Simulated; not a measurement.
# CrN (zincblende structure)

The computed numbers are results of PBEsol, scalar-relativistic (collinear spin) in a plane-wave PAW code at 420 eV, 12×12×12 k-mesh, Gaussian smearing of 0.05 eV. The datasets are the program's generated set soft_2.

```
CELL_PARAMETERS angstrom
0.00000 2.16730 2.16730
2.16730 0.00000 2.16730
2.16730 2.16730 0.00000
ATOMIC_POSITIONS crystal
Cr 0.00000 0.00000 0.00000
N 0.25000 0.25000 0.25000
```

This is a trial structure; measured cells of the compound in the Crystallography Open Database are in space group Fm-3m (rock salt).

Magnetic state: ferromagnetic, site spin moments Cr 1.48; N -0.08 μB.

Problem. Which orbitals carry the states at the Fermi level, and how many states are there?

Solution. Within 0.1 eV of it: Cr 3d 78 %, N 2p 17 % (shares among the projected shells). The density of states at the Fermi level is about 1.5 states/eV per cell, averaged over 0.3 eV.

Density of states (tetrahedra, averaged over 0.5 eV; states/eV per cell of 2 atoms; energy in eV from the Fermi level; projections on Löwdin-orthogonalised atomic orbitals, summed over sites):

```tsv
E	total	N 2p	Cr 3d up	Cr 3d down	N 2s	Cr 4s
-6.60	2.41	1.52	0.41	0.28	0.02	0.13
-6.10	0.87	0.57	0.03	0.21	0.01	0.03
-5.60	1.79	0.98	0.73	0.04	0.00	0.02
-5.10	3.24	2.03	0.47	0.66	0.00	0.04
-4.60	2.04	1.42	0.20	0.35	0.00	0.02
-4.10	0.94	0.75	0.04	0.11	0.00	0.00
-3.60	0.00	0.00	0.00	0.00	0.00	0.00
-3.10	0.00	0.00	0.00	0.00	0.00	0.00
-2.60	0.11	0.01	0.10	0.00	0.00	0.00
-2.10	0.73	0.04	0.64	0.00	0.01	0.02
-1.60	1.12	0.04	0.90	0.15	0.01	0.01
-1.10	2.27	0.09	1.78	0.34	0.01	0.02
-0.60	0.71	0.04	0.33	0.32	0.00	0.01
-0.10	1.42	0.21	0.69	0.40	0.04	0.03
0.40	1.24	0.14	0.23	0.82	0.01	0.01
0.90	1.83	0.14	0.33	1.27	0.04	0.01
1.40	2.00	0.25	0.51	1.07	0.08	0.02
1.90	1.63	0.39	0.55	0.56	0.05	0.01
2.40	1.60	0.44	0.56	0.46	0.07	0.01
2.90	1.62	0.45	0.39	0.61	0.08	0.03
3.40	1.70	0.52	0.23	0.79	0.07	0.04
3.90	1.15	0.39	0.14	0.53	0.04	0.02
```

The run wasn't fully tested for a lower electronic state. Site moments are of spin, integrated over atomic spheres. Only parallel moments were tried, so the real magnetic order may be another.

Run time: the run behind this (2 atoms in its input, 2 SCF iterations) needed 9.9 s on 4 threads (processor not recorded). The command was `dft run input.yaml --threads 4 --pin off --max-ram 4096MiB --backend cpu --events-out ev --progress --plain --runs-dir out`. The program was a development build.
